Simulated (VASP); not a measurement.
# CsH (R3m) in VASP: notebook

Aim: see how the results for CsH move with the level of theory and the settings. Levels: PBE, r2SCAN. Tasks: single point.

All numbers are computed with VASP 6.6.1; they aren't measurements. Logs are shortened: lines on timing, memory, paths and dates and some standing lists are left out, and cuts for length are marked.

## (1) The cell of the first run

It takes space group R3m (No. 160, trigonal). Conventional cell: a = 4.943 Å, b = 4.943 Å, c = 12.611 Å, α = 90.00°, β = 90.00°, γ = 120.00°. Around Cs (site symmetry 3m) lie 4 H at 3.06 to 3.09 Å. H (site symmetry 3m) is surrounded by 4 Cs at 3.06 to 3.09 Å.

The cell was built by a generator and needn't be a form met in nature.

## (2) Single point, PBE (shear_111 strain +4.2%)

INCAR reads:

```
  PREC = Accurate
  ENCUT = 520
  EDIFF = 1E-6
  ISMEAR = -1
  SIGMA = 0.02
  LREAL = F
  LASPH = T
  NELM = 60
  ALGO = Fast
  ISIF = 2
  LWAVE = F
  LCHARG = F
  GGA = PE
  NBANDS = 12
```

KPOINTS reads:

```
regular mesh
0
Gamma
  6 6 6
```

POSCAR reads:

```
CsH
1.0
    0.0969328436      3.5921074942      3.5921074942
    3.5921074942      0.0969328436      3.5921074942
    3.5921074942      3.5921074942      0.0969328436
Cs H
1 1
Direct
    0.0023230713      0.0023230713      0.0023230713
    0.2476769287      0.2476769287      0.2476769287
```

Potentials or basis: VASP PAW PBE potentials, release 64 (Cs_sv, H).

Command:

```console
$ cat potpaw_PBE.64/Cs_sv/POTCAR potpaw_PBE.64/H/POTCAR > POTCAR
$ mpirun -np 1 vasp_std > vasp.out
```

OUTCAR:

```text
PREC = Accurate
   ENCUT = 520
   EDIFF = 1E-6
   ISMEAR = -1
   LREAL = F
   LASPH = T
   NELM = 60
   ISIF = 2
   GGA = PE

 ion  position               nearest neighbor table
   1  0.002  0.002  0.002-
   2  0.248  0.248  0.248-

  LATTYP: Found a trigonal (rhomboedric) cell.
 ALAT       =     5.0809318511
 COS(alpha) =     0.5267931486

  Lattice vectors:

 A1 = (   0.0969328436,   3.5921074942,   3.5921074942)
 A2 = (   3.5921074942,   0.0969328436,   3.5921074942)
 A3 = (   3.5921074942,   3.5921074942,   0.0969328436)

Analysis of symmetry for initial positions (statically):
=====================================================================
 Subroutine PRICEL returns:
 Original cell was already a primitive cell.

 Routine SETGRP: Setting up the symmetry group for a
 trigonal (rhombohedral) supercell.

 Subroutine GETGRP returns: Found  6 space group operations
 (whereof  6 operations were pure point group operations)
 out of a pool of 12 trial point group operations.

The static configuration has the point symmetry C_3v.

Analysis of symmetry for dynamics (positions and initial velocities):
=====================================================================
 Subroutine PRICEL returns:
 Original cell was already a primitive cell.

 Routine SETGRP: Setting up the symmetry group for a
 trigonal (rhombohedral) supercell.

 Subroutine GETGRP returns: Found  6 space group operations
 (whereof  6 operations were pure point group operations)
 out of a pool of 12 trial point group operations.

The dynamic configuration has the point symmetry C_3v.

 Subroutine INISYM returns: Found  6 space group operations
 (whereof  6 operations are pure point group operations),
 and found     1 'primitive' translations

----------------------------------------------------------------------------------------

                                     Primitive cell

  volume of cell :      88.9483

  direct lattice vectors                    reciprocal lattice vectors
     0.096932844  3.592107494  3.592107494    -0.144958829  0.141149906  0.141149906
     3.592107494  0.096932844  3.592107494     0.141149906 -0.144958829  0.141149906
     3.592107494  3.592107494  0.096932844     0.141149906  0.141149906 -0.144958829

  length of vectors
     5.080931851  5.080931851  5.080931851     0.246697495  0.246697495  0.246697495

  position of ions in fractional coordinates (direct lattice)
     0.002323071  0.002323071  0.002323071
     0.247676929  0.247676929  0.247676929

  ion indices of the primitive-cell ions
   primitive index   ion index
                 1           1
                 2           2

----------------------------------------------------------------------------------------

 KPOINTS: regular mesh

Automatic generation of k-mesh.
 Grid dimensions read from file:
 generate k-points for:    6    6    6

 Generating k-lattice:

  Cartesian coordinates                     Fractional coordinates (reciprocal lattice)
    -0.024159805  0.023524984  0.023524984     0.166666667 -0.000000000 -0.000000000
     0.023524984 -0.024159805  0.023524984    -0.000000000  0.166666667 -0.000000000
     0.023524984  0.023524984 -0.024159805    -0.000000000 -0.000000000  0.166666667

  Length of vectors
     0.041116249  0.041116249  0.041116249

  Shift w.r.t. Gamma in fractional coordinates (k-lattice)
     0.000000000  0.000000000  0.000000000

 Subroutine IBZKPT returns following result:
 ===========================================

 Found     32 irreducible k-points:

 Following reciprocal coordinates:
            Coordinates               Weight
  0.000000  0.000000  0.000000      1.000000
  0.166667  0.000000 -0.000000      6.000000
  0.333333  0.000000  0.000000      6.000000
  0.500000  0.000000 -0.000000      3.000000
  0.166667  0.166667  0.000000      6.000000
  0.333333  0.166667  0.000000     12.000000
[... 16 lines left out ...]
  0.500000  0.500000  0.166667      6.000000
 -0.333333  0.500000  0.166667     12.000000
 [... further k-points ...]
   k-points           NKPTS =     32   k-points in BZ     NKDIM =     32   number of bands    NBANDS=     12
   number of dos      NEDOS =    301   number of ions     NIONS =      2
   total plane-waves  NPLWV =  64000
   dimension x,y,z NGX =    40 NGY =   40 NGZ =   40
   dimension x,y,z NGXF=    80 NGYF=   80 NGZF=   80
   ions per type =               1   1
   NGX,Y,Z   is equivalent  to a cutoff of  13.09, 13.09, 13.09 a.u.
   NGXF,Y,Z  is equivalent  to a cutoff of  26.18, 26.18, 26.18 a.u.
 SYSTEM =  unknown system
   PREC   = accura    normal or accurate (medium, high low for compatibility)
   ISTART =      0    job   : 0-new  1-cont  2-samecut
   ICHARG =      2    charge: 1-file 2-atom 10-const
   ISPIN  =      1    spin polarized calculation?
   LNONCOLLINEAR =      F non collinear calculations
   LSORBIT =      F    spin-orbit coupling
   LASPH  =      T    aspherical Exc in radial PAW
   ENCUT  =  520.0 eV  38.22 Ry    6.18 a.u.   9.45  9.45  9.45*2*pi/ulx,y,z
   NELM   =     60;   NELMIN=  2; NELMDL= -5     # of ELM steps
   EDIFF  = 0.1E-05   stopping-criterion for ELM
   LREAL  =      F    real-space projection
[... 7 lines left out ...]
   TEBEG  =    0.0;   TEEND  =   0.0 temperature during run
   PSTRESS=    0.0 pullay stress
   NELECT =      10.0000    total number of electrons
   NUPDOWN=      -1.0000    fix difference up-down
   EMIN   =  10.00;   EMAX   =-10.00  energy-range for DOS
   EFERMI =   0.00;   METHOD = LEGACY
   ISMEAR =    -1;   SIGMA  =   0.02  broadening in eV -4-tet -1-fermi 0-gaus
   EFERMI_NEDOS =   21; number of points for ismear=-14 and -15
   IALGO  =     68    algorithm
   IMIX   =      4    mixing-type and parameters
     AMIX     =   0.40;   BMIX     =  1.00
     AMIX_MAG =   1.60;   BMIX_MAG =  1.00
  volume/ion in A,a.u.               =      44.47       300.13
  Fermi-wavevector in a.u.,A,eV,Ry     =   0.790125  1.493119  8.494076  0.624297
  Thomas-Fermi vector in A             =   1.895404
   LORBIT       =      0    0 simple, 1 ext, 2 COOP (PROOUT), +10 PAW based schemes
   GGA     = PE    functional components
   LHFCALC =     F    Hartree Fock is set to
   AEXX    =    0.0000 exact exchange contribution
   IVDW    =     0    specifies the selected vdW correction
   LEPSILON=     F    determine dielectric tensor
   LRPA    =     F    only Hartree local field effects (RPA)
 non-spin polarized calculation
 RMM-DIIS sequential band-by-band and
  energy-cutoff  :      520.00
  volume of cell :       88.95
 maximum number of plane-waves:      2413
 NGX is ok and might be reduce to    40
   NGX = 19   NGY = 19   NGZ = 19

 number of electron      10.0000000 magnetization

 Free energy of the ion-electron system (eV)
  ---------------------------------------------------
  ext. energy  EPLUGINS =         0.00000000
  ---------------------------------------------------
  free energy    TOTEN  =        -4.44026283 eV

  energy without entropy =       -4.44026283  energy(sigma->0) =       -4.44026283

 E-fermi :  -0.6788     XC(G=0):  -5.9252

 val. band max:       -1.1177534392   @ k =  -0.3333   0.5000   0.1667
 cond. band min:       1.7823752465   @ k =   0.5000   0.5000  -0.0000
 fundamental gap:      2.9001286857
 Fermi energy:        -0.6788215725

 k-point     1 :       0.0000    0.0000    0.0000
  band No.  band energies     occupation
      1     -22.2871      2.00000
      2      -8.9811      2.00000
      3      -8.9717      2.00000
      4      -8.9717      2.00000
      5      -2.1223      2.00000
      6       3.0296      0.00000
      7       3.7566      0.00000
      8       4.0183      0.00000
      9       4.0183      0.00000
     10       5.4291      0.00000
     11       5.4291      0.00000
     12       8.5960      0.00000

 k-point     2 :       0.1667    0.0000   -0.0000
  band No.  band energies     occupation
      1     -22.2814      2.00000
      2      -9.0676      2.00000
      3      -8.9897      2.00000
      4      -8.9846      2.00000
      5      -1.8996      2.00000
      6       2.4266      0.00000
      7       3.9262      0.00000
      8       4.1879      0.00000
      9       4.8748      0.00000
     10       5.2172      0.00000
     11       5.2251      0.00000
     12       7.9596      0.00000

 k-point     3 :       0.3333    0.0000    0.0000
  band No.  band energies     occupation
      1     -22.2701      2.00000
      2      -9.2456      2.00000
      3      -9.0102      2.00000
      4      -9.0083      2.00000
      5      -1.5218      2.00000
      6       2.2644      0.00000
      7       3.8701      0.00000
      8       4.1128      0.00000
      9       5.3073      0.00000
     10       5.5642      0.00000
     11       5.7177      0.00000
     12       7.7405      0.00000

 k-point     4 :       0.5000    0.0000   -0.0000
  band No.  band energies     occupation
      1     -22.2644      2.00000
      2      -9.3294      2.00000
      3      -9.0229      2.00000
      4      -9.0175      2.00000
      5      -1.3832      2.00000
      6       2.5070      0.00000
      7       3.7318      0.00000
      8       3.9671      0.00000
      9       5.1579      0.00000
     10       6.2556      0.00000
     11       6.5364      0.00000
     12       7.0231      0.00000

 k-point     5 :       0.1667    0.1667    0.0000
  band No.  band energies     occupation
      1     -22.2799      2.00000
      2      -9.0680      2.00000
      3      -9.0076      2.00000
      4      -8.9994      2.00000
      5      -1.8278      2.00000
      6       2.2584      0.00000
      7       4.1152      0.00000
      8       4.2971      0.00000
      9       4.4529      0.00000
     10       5.2791      0.00000
     11       5.6318      0.00000
     12       8.6652      0.00000
[... 228 lines left out ...]
      1     -22.2600      2.00000
      2      -9.2607      2.00000
      3      -9.1407      2.00000
      4      -9.0658      2.00000
      5      -1.1683      2.00000
      6       2.5647      0.00000
      7       2.9026      0.00000
      8       4.3224      0.00000
      9       5.5186      0.00000
     10       6.6161      0.00000
     11       6.8371      0.00000
     12       7.3667      0.00000

 k-point    22 :      -0.1667    0.3333    0.1667
  band No.  band energies     occupation
      1     -22.2629      2.00000
      2      -9.2542      2.00000
      3      -9.1071      2.00000
      4      -9.0435      2.00000
      5      -1.2657      2.00000
      6       2.2099      0.00000
      7       3.1488      0.00000
      8       4.5867      0.00000
      9       5.2016      0.00000
     10       6.5826      0.00000
     11       6.7681      0.00000
     12       7.4961      0.00000

 k-point    23 :       0.5000    0.5000    0.1667
  band No.  band energies     occupation
      1     -22.2612      2.00000
      2      -9.2658      2.00000
      3      -9.1206      2.00000
      4      -9.0625      2.00000
      5      -1.1702      2.00000
      6       2.0068      0.00000
      7       3.1427      0.00000
      8       5.2196      0.00000
      9       5.4510      0.00000
     10       6.4437      0.00000
     11       6.6848      0.00000
     12       7.8406      0.00000

 k-point    24 :      -0.3333    0.5000    0.1667
  band No.  band energies     occupation
      1     -22.2585      2.00000
      2      -9.2648      2.00000
      3      -9.1402      2.00000
      4      -9.0907      2.00000
      5      -1.1178      2.00000
      6       2.2018      0.00000
      7       3.1254      0.00000
      8       4.4127      0.00000
      9       6.4800      0.00000
     10       6.5807      0.00000
     11       6.7396      0.00000
     12       6.8793      0.00000

 [... further k-points ...]

------------------------ aborting loop because EDIFF is reached ----------------------------------------

  FORCE on cell =-STRESS in cart. coord.  units (eV):
  Direction    XX          YY          ZZ          XY          YZ          ZX
  --------------------------------------------------------------------------------------
  -------------------------------------------------------------------------------------
  Total       -0.1323481     -0.1323481     -0.1323481     -0.0502119     -0.0502119     -0.0502119
  in kB       -2.3839149     -2.3839149     -2.3839149     -0.9044401     -0.9044401     -0.9044401
  external PRESSURE =      -2.3839149 kB  Pullay stress =       0.0000000 kB

 VOLUME and BASIS-vectors are now :
 -----------------------------------------------------------------------------
  energy-cutoff  :      520.00
  volume of cell :       88.95
      direct lattice vectors                 reciprocal lattice vectors
     0.096932844  3.592107494  3.592107494    -0.144958829  0.141149906  0.141149906
     3.592107494  0.096932844  3.592107494     0.141149906 -0.144958829  0.141149906
     3.592107494  3.592107494  0.096932844     0.141149906  0.141149906 -0.144958829

 POSITION                                       TOTAL-FORCE (eV/Angst)
 -----------------------------------------------------------------------------------
      0.01691      0.01691      0.01691        -0.002328     -0.002328     -0.002328
      1.80337      1.80337      1.80337         0.002328      0.002328      0.002328
 -----------------------------------------------------------------------------------
    total drift:                                0.000067      0.000067      0.000067

  FREE ENERGIE OF THE ION-ELECTRON SYSTEM (eV)
  ---------------------------------------------------
  free  energy   TOTEN  =        -4.4402628280 eV

  energy  without entropy=       -4.4402628280  energy(sigma->0) =       -4.44026283
```

It took 25 s on 1 thread of Intel Xeon 6975P-C (Granite Rapids), shared host; peak memory 0.24 GiB.

Results:

| Quantity | Value |
| --- | --- |
| Free energy | -4.4403 eV |
| Pressure | -0.2 GPa |
| Largest force | 0.004 eV/Å |
| Band gap on the k mesh | 2.90 eV, indirect (least direct gap 2.92 eV) |

Forces in eV/Å, atoms in the order of the input:
```
Cs  -0.002 -0.002 -0.002
H    0.002  0.002  0.002
```

Levels at points of the mesh, in eV from the valence-band top:
```tsv
k point	band 2	band 3	band 4	band 5	band 6	band 7	band 8	band 9
(0.00, 0.00, 0.00)	-7.86	-7.85	-7.85	-1.00	4.15	4.87	5.14	5.14
(0.50, 0.00, 0.00)	-8.21	-7.91	-7.90	-0.27	3.62	4.85	5.08	6.28
(0.50, 0.50, 0.00)	-8.20	-7.97	-7.96	-0.02	2.90	4.29	7.34	7.49
(0.50, 0.50, 0.50)	-8.18	-7.89	-7.89	-0.25	3.41	5.06	5.06	6.37
```

Caveat: spin-orbit coupling is left out, which moves the levels of the heavy elements.

## (3) Single point, PBE (hydrostatic strain +3.3%)

INCAR reads:

```
ALGO     = Normal         # electronic algorithm
EDIFF    = 1E-6           # SCF threshold, eV
ENCUT    = 520            # plane-wave cutoff, eV
GGA      = PE             # functional
ISIF     = 2              # what is computed and relaxed
ISMEAR   = -1             # smearing method
LASPH    = T              # aspherical terms in the spheres
LCHARG   = F              # write CHGCAR
LREAL    = F              # projectors in reciprocal space
LWAVE    = F              # write WAVECAR
NBANDS   = 12             # bands
NELM     = 100            # most SCF steps
PREC     = Accurate       # precision mode
SIGMA    = 0.02           # smearing width, eV
```

KPOINTS reads:

```
k-points
0
Gamma
  6 6 6
```

POSCAR reads:

```
CsH
1.0
    0.0000000000      3.6108649315      3.6108649315
    3.6108649315      0.0000000000      3.6108649315
    3.6108649315      3.6108649315      0.0000000000
Cs H
1 1
Direct
    0.0000000000      0.0000000000      0.0000000000
    0.2500000000      0.2500000000      0.2500000000
```

Potentials or basis: VASP PAW PBE potentials, release 64 (Cs_sv, H).

Command:

```console
$ cat potpaw_PBE.64/Cs_sv/POTCAR potpaw_PBE.64/H/POTCAR > POTCAR
$ mpirun -np 1 vasp_std > vasp.out
```

Run time: 16 s. Hardware: 1 thread of Intel Xeon 6975P-C (Granite Rapids), shared host; peak memory 0.23 GiB.

The run converged. Its results:

* Free energy: -4.4308 eV
* Pressure: -0.5 GPa
* Band gap on the k mesh: 2.92 eV, indirect (least direct gap 2.93 eV)

Levels at points of the mesh, in eV from the valence-band top:
| k point | band 1 | band 2 | band 3 | band 4 | band 5 | band 6 | band 7 | band 8 | band 9 | band 10 |
| --- | --- | --- | --- | --- | --- | --- | --- | --- | --- | --- |
| (0.00, 0.00, 0.00) | -21.24 | -7.95 | -7.95 | -7.95 | -0.95 | 4.05 | 4.99 | 4.99 | 4.99 | 6.40 |
| (0.50, 0.00, 0.00) | -21.23 | -8.23 | -7.98 | -7.98 | -0.24 | 3.47 | 4.94 | 4.94 | 6.15 | 7.32 |
| (0.50, 0.50, 0.00) | -21.22 | -8.23 | -8.04 | -8.04 | -0.01 | 2.92 | 4.21 | 7.22 | 7.22 | 7.38 |

Caveat: spin-orbit coupling is left out, which moves the levels of the heavy elements. A k mesh can miss the band edges.

## (4) Single point, r2SCAN (hydrostatic strain +3.3%)

INCAR reads:

```
SYSTEM = CsH
PREC     = Accurate       ! precision mode
ENCUT    = 520            ! plane-wave cutoff, eV
EDIFF    = 1E-7           ! SCF threshold, eV
ISMEAR   = 0              ! smearing method
SIGMA    = 0.01           ! smearing width, eV
LREAL    = .False.        ! projectors in reciprocal space
LASPH    = .True.         ! aspherical terms in the spheres
NELM     = 80             ! most SCF steps
ALGO     = Normal         ! electronic algorithm
ISIF     = 2              ! what is computed and relaxed
LWAVE    = .False.        ! write WAVECAR
LCHARG   = .True.         ! write CHGCAR
METAGGA  = R2SCAN         ! meta-GGA
LMIXTAU  = .True.       
LELF     = .True.         ! ELF
LVHAR    = .True.       
NBANDS   = 12             ! bands
```

KPOINTS reads:

```
regular mesh
0
Gamma
  6 6 6
  0 0 0
```

POSCAR is that of step 3.

Command:

```console
$ cat potpaw_PBE.64/Cs_sv/POTCAR potpaw_PBE.64/H/POTCAR > POTCAR
$ mpirun -np 1 vasp_std > vasp.out
```

Wall time 64 s (1 thread of Intel Xeon 6975P-C (Granite Rapids), shared host); peak memory 0.26 GiB.

The run converged. Its results:

- Free energy: -28.7969 eV
- Pressure: -0.5 GPa
- Band gap on the k mesh: 3.21 eV, indirect (least direct gap 3.22 eV)

Levels at points of the mesh, in eV from the valence-band top:
| k point | band 1 | band 2 | band 3 | band 4 | band 5 | band 6 | band 7 | band 8 | band 9 | band 10 |
| --- | --- | --- | --- | --- | --- | --- | --- | --- | --- | --- |
| (0.00, 0.00, 0.00) | -21.88 | -8.21 | -8.21 | -8.21 | -0.91 | 4.33 | 5.49 | 5.49 | 5.49 | 6.99 |
| (0.50, 0.00, 0.00) | -21.86 | -8.50 | -8.24 | -8.24 | -0.23 | 3.76 | 5.40 | 5.40 | 6.43 | 7.94 |
| (0.50, 0.50, 0.00) | -21.86 | -8.49 | -8.30 | -8.30 | -0.01 | 3.21 | 4.54 | 7.70 | 7.70 | 7.99 |

Caveat: the PAW data sets were made with another functional, which shifts forces and pressure a little; spin-orbit coupling is left out, which moves the levels of the heavy elements.

## (5) The runs side by side

```csv
level,cell,smearing,gap on the mesh (eV),pressure (GPa)
PBE,shear_111 strain +4.2%,fermi-dirac 0.02 eV,2.90,-0.2
PBE,hydrostatic strain +3.3%,fermi-dirac 0.02 eV,2.92,-0.5
r2SCAN,hydrostatic strain +3.3%,gaussian 0.01 eV,3.21,-0.5
```

Alike in all rows: task single point; potentials or basis VASP PAW PBE potentials, release 64 (Cs_sv, H); no spin polarisation; k mesh 6 × 6 × 6; cutoff (eV) 520.

Caveats: spin-orbit coupling is left out, which moves the levels of the heavy elements; the PAW data sets were made with another functional, which shifts forces and pressure a little (some runs).

Total energies depend on the potentials used, so only differences within one code and one set of settings carry meaning.
